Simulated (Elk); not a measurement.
**Band table of Sc (bcc type), speed of light × 1.5**

```
Sc
1.0
    -1.83536    1.83536    1.83536
     1.83536   -1.83536    1.83536
     1.83536    1.83536   -1.83536
Sc
1
Direct
  0.00000 0.00000 0.00000
```

This is a prototype cell at a chosen volume, and whether it is the ground state is a separate question.

Computed with Elk 11.2.3 (with local patches); functional PBE, with spin–orbit coupling. Settings: a Γ-centred 15×15×15 k mesh, Fermi–Dirac smearing of 0.082 eV, R·Kmax = 7.5, lmax = 8, sphere radii Sc 2.60 bohr, no spin polarisation. Methods: all-electron APW+lo with Dirac cores.

This run: bcc, speed of light scaled by 1.5.

The speed of light is scaled for the sake of the experiment; factors under 1 make relativity stronger than in nature.

Elk's basis wasn't converged run by run.

Path points, in fractions of the reciprocal vectors: Γ (0.000, 0.000, 0.000), H (0.500, -0.500, 0.500), N (0.000, 0.000, 0.500), P (0.250, 0.250, 0.250). The distance column jumps between branches of the path. Levels in eV from the Fermi level; bands 9 to 20, counted from the lowest band of the run. The gap is zero.

```
# k(1/Å) point b9 b10 b11 b12 b13 b14 b15 b16 b17 b18 b19 b20
0.000 Γ -5.17 -5.17 1.43 1.43 1.43 1.43 1.44 1.44 2.82 2.82 2.82 2.82
0.245 - -4.90 -4.90 1.40 1.40 1.40 1.40 1.53 1.53 2.58 2.58 2.92 2.92
0.489 - -4.13 -4.13 1.35 1.35 1.36 1.36 1.83 1.83 1.90 1.90 3.13 3.13
0.734 - -3.02 -3.02 1.01 1.01 1.44 1.44 1.45 1.45 2.30 2.30 3.30 3.30
0.978 - -1.86 -1.86 0.13 0.13 1.77 1.77 1.78 1.78 2.82 2.82 3.42 3.42
1.223 - -1.20 -1.20 -0.59 -0.59 2.39 2.39 2.40 2.40 3.33 3.33 4.00 4.00
1.467 - -1.15 -1.15 -1.06 -1.06 3.24 3.24 3.25 3.25 3.70 3.70 5.31 5.31
1.712 H -1.21 -1.21 -1.21 -1.21 3.83 3.83 3.83 3.83 3.84 3.84 6.16 6.16
1.954 - -1.11 -1.11 -1.09 -1.09 3.13 3.13 3.18 3.18 3.86 3.86 5.93 5.93
2.196 - -0.87 -0.87 -0.81 -0.81 2.02 2.02 2.18 2.18 3.93 3.93 5.26 5.26
2.438 - -1.07 -1.07 -0.35 -0.35 1.09 1.09 1.98 1.98 4.01 4.01 4.37 4.37
2.680 - -1.54 -1.54 0.18 0.18 0.48 0.48 2.49 2.49 3.52 3.52 4.09 4.09
2.922 N -1.75 -1.75 0.28 0.28 0.46 0.46 2.80 2.80 3.13 3.13 4.13 4.13
3.164 - -2.12 -2.12 0.37 0.37 0.39 0.39 2.79 2.79 3.08 3.08 3.76 3.76
3.406 - -3.10 -3.10 0.61 0.61 0.63 0.63 2.67 2.67 2.96 2.96 2.97 2.97
3.648 - -4.16 -4.16 0.99 0.99 1.07 1.07 2.18 2.18 2.57 2.57 2.88 2.88
3.890 - -4.90 -4.90 1.31 1.31 1.38 1.38 1.63 1.63 2.70 2.70 2.84 2.84
4.132 Γ -5.17 -5.17 1.43 1.43 1.43 1.43 1.44 1.44 2.82 2.82 2.82 2.82
4.379 - -4.89 -4.89 1.32 1.32 1.32 1.32 1.67 1.67 2.77 2.77 2.77 2.77
4.627 - -4.12 -4.12 0.94 0.94 0.94 0.94 2.34 2.34 2.74 2.74 2.75 2.75
4.874 - -2.97 -2.97 0.45 0.45 0.45 0.45 2.86 2.86 2.86 2.86 3.35 3.35
5.121 - -1.66 -1.66 0.04 0.04 0.05 0.05 3.02 3.02 3.02 3.02 4.52 4.52
5.368 - -0.59 -0.59 -0.18 -0.18 -0.17 -0.17 3.13 3.13 3.13 3.13 5.73 5.73
5.615 P -0.23 -0.23 -0.22 -0.22 -0.22 -0.22 3.18 3.18 3.18 3.18 6.71 6.71
5.862 - -0.38 -0.38 -0.21 -0.21 -0.20 -0.20 3.13 3.13 3.13 3.13 6.72 6.72
6.109 - -0.35 -0.35 -0.25 -0.25 -0.24 -0.24 3.01 3.01 3.01 3.01 6.47 6.47
6.356 - -0.45 -0.45 -0.44 -0.44 0.22 0.22 3.00 3.00 3.00 3.00 6.49 6.49
6.603 - -0.79 -0.79 -0.79 -0.79 1.37 1.37 3.21 3.21 3.22 3.22 6.50 6.50
6.850 - -1.09 -1.09 -1.09 -1.09 2.87 2.87 3.61 3.61 3.61 3.61 6.33 6.33
7.097 H -1.21 -1.21 -1.21 -1.21 3.83 3.83 3.83 3.83 3.84 3.84 6.16 6.16
8.580 P -0.23 -0.23 -0.22 -0.22 -0.22 -0.22 3.18 3.18 3.18 3.18 6.71 6.71
8.794 - -0.50 -0.50 -0.16 -0.16 -0.14 -0.14 3.12 3.12 3.17 3.17 6.18 6.18
9.007 - -1.08 -1.08 0.01 0.01 0.07 0.07 2.98 2.98 3.15 3.15 5.16 5.16
9.221 - -1.57 -1.57 0.20 0.20 0.34 0.34 2.86 2.86 3.13 3.13 4.41 4.41
9.435 N -1.75 -1.75 0.28 0.28 0.46 0.46 2.80 2.80 3.13 3.13 4.13 4.13
```

Cost: the Elk run behind this took 1.7 min (wall time) on one thread of Intel Xeon Platinum 8259CL (Skylake/Cascade Lake). Launch command: `OMP_NUM_THREADS=1 elk`. The host was shared with other jobs.
